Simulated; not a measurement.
# Pressure against volume in Zr2S

The structure comes from a generated guess, relaxed at this level; another structure or a mixture of phases may lie lower.

All numbers below come from DFT PBE, scalar-relativistic, plane waves, PAW. Settings of the last relaxation (3-atom cell): 420 eV, 18×18×8 k points, Gaussian smearing of 0.10 eV, no spin polarisation.

```
Zr S
1.0
     3.54814    0.00000    0.00000
    -1.77407    3.07278    0.00000
     0.00000    0.00000    5.59907
Zr S
2 1
Direct
  0.33333 0.66667 0.27666
  0.66667 0.33333 0.72334
  0.00000 0.00000 0.00000
```

The cell was set to several volumes, with shape and atoms relaxed at each where symmetry leaves them free. Pressure is positive in compression, and energies count from the lowest row. No row has a gap on its mesh.

```
row  V (Å³/atom)  P (GPa)  ΔE (meV/atom)
  1       17.906    19.24          132.8
  2       18.517        ?              ?
  3       19.127     8.25           30.1
  4       19.738     3.82            7.2
  5       20.348    -0.01            0.0
  6       20.959    -3.33            6.4
  7       21.569    -6.19           24.7
  8       22.383    -9.38           64.5
```

Q: Find B = −V·ΔP/ΔV from rows 4 and 6 and from rows 1 and 3, and from the two its slope B′ and its value B0 at zero pressure.

A: Rows 4 and 6 give −(19.738 + 20.959)/2 × (-3.33 − (3.82))/(20.959 − 19.738) = 119.2 GPa at a mean pressure of 0.24 GPa. Rows 1 and 3 give −(17.906 + 19.127)/2 × (8.25 − (19.24))/(19.127 − 17.906) = 166.7 GPa at a mean pressure of 13.74 GPa. So B′ = (166.7 − 119.2)/(13.74 − (0.24)) = 3.52 and B0 = 119.2 − 3.52 × (0.24) = 118.4 GPa. A third-order Birch–Murnaghan fit to all the energies gives B0 = 118.5 GPa and B′ = 3.8.

Q: Estimate the pressure and energy of row 2.

A: From row 5, V0 = 20.348 × (1 + (-0.01)/118.4) = 20.346 Å³/atom. Murnaghan's form P = (B0/B′)·[(V0/V)^B′ − 1] gives (118.4/3.52) × [(20.346/18.517)^3.52 − 1] = 13.22 GPa; the computed pressure is 13.36 GPa, so the estimate is off by -0.14 GPa. The work of compression from row 3, with the mean of the two pressures, gives ΔE = 30.1 + (13.22 + 8.25)/2 × (19.127 − 18.517)/160.2 × 1000 = 71.0 meV/atom (1 eV/Å³ = 160.2 GPa); the computed value is 71.0 meV/atom.

All volumes keep the k mesh of the relaxed cell. A structure relaxed within its symmetry needn't be a true minimum.

Wall time of the runs with 3 atoms in the input, where recorded: PBE fixed-volume relaxation (7 runs), 57 to 89 s each; PBE cell relaxation, 1.9 min. They ran on one thread of Arm Neoverse V1 or Arm Neoverse V2. Launch command: `dft run input.yaml --threads 1 --pin off --max-ram 2560MiB --backend cpu --events-out ev --progress --plain --runs-dir out`. The times give a sense of scale, and aren't a controlled comparison. The hosts were shared, so the times are rough. The program was a development build.
